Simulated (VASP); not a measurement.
Crystal: AlP.

```
CELL_PARAMETERS angstrom
3.55923 0.00000 0.00000
0.00000 3.55923 0.00000
0.00000 0.00000 3.55923
ATOMIC_POSITIONS crystal
Al 0.50000 0.50000 0.50000
P 0.00000 0.00000 0.00000
```

The cell was built by a generator and needn't be a form met in nature.

```yaml
Program: VASP 6.6.1
Task: relaxation of cell and atoms
Functional: BLYP
Potentials_or_basis: VASP PAW PBE potentials, release 64 (Al, P)
Cutoff: 600 eV
k_mesh: 8 × 8 × 8
Occupations: fermi-dirac, width 0.05 eV
Spin: no spin polarisation
```

At the start: pressure -9.7 GPa; volume 22.54 Å³/atom.

**Question.** How do energy, volume and symmetry change on relaxing?

**Answer.** Over 17 steps the energy falls by 246.4 meV/atom and the volume is 16.46 Å³/atom (-27.0 %); space group Pm-3m (No. 221, to 0.05 Å).

The path:
| step | energy change (eV) | largest force (eV/Å) | pressure (GPa) | volume (Å³) |
| --- | --- | --- | --- | --- |
| 1 | 0.0000 | 0.0000 | -9.70 | 45.09 |
| 2 | -0.4207 | 0.0000 | -5.37 | 36.76 |
| 3 | -0.4910 | 0.0000 | -1.03 | 33.42 |
| 4 | -0.4927 | 0.0000 | 0.29 | 32.75 |
| 5 | -0.4927 | 0.0000 | -0.17 | 32.97 |
| 6 | -0.4928 | 0.0000 | -0.17 | 32.97 |
| 7 | -0.4928 | 0.0000 | -0.16 | 32.96 |
| 8 | -0.4928 | 0.0000 | -0.16 | 32.96 |
| 9 | -0.4928 | 0.0000 | -0.16 | 32.96 |
| 10 | -0.4928 | 0.0000 | -0.16 | 32.96 |
| 11 | -0.4928 | 0.0000 | -0.16 | 32.96 |
| 12 | -0.4928 | 0.0000 | -0.16 | 32.96 |
| 13 | -0.4928 | 0.0000 | -0.16 | 32.96 |
| 14 | -0.4928 | 0.0000 | -0.15 | 32.96 |
| 15 | -0.4928 | 0.0000 | -0.15 | 32.95 |
| 16 | -0.4928 | 0.0000 | -0.13 | 32.94 |
| 17 | -0.4928 | 0.0000 | -0.08 | 32.92 |

Final structure:
```cif
data_structure
_symmetry_space_group_name_H-M 'P 1'
_symmetry_Int_Tables_number 1
_cell_length_a 3.2049
_cell_length_b 3.2049
_cell_length_c 3.2049
_cell_angle_alpha 90.000
_cell_angle_beta 90.000
_cell_angle_gamma 90.000
_cell_volume 32.92
loop_
_atom_site_label
_atom_site_type_symbol
_atom_site_fract_x
_atom_site_fract_y
_atom_site_fract_z
_atom_site_occupancy
Al1 Al 0.50000 0.50000 0.50000 1
P1 P 0.00000 0.00000 0.00000 1
```

Caveat: the volume moved by over 15 % at a fixed basis, so the end points are rough; the PAW data sets were made with another functional, which shifts forces and pressure a little.

Cost: the BLYP cell relaxation behind this (2 atoms in its input) took 58 s of wall time on one MPI rank of Intel Xeon 6975P-C (Granite Rapids). The command was `mpirun -np 1 vasp_std > vasp.out`. The host was shared with other jobs.
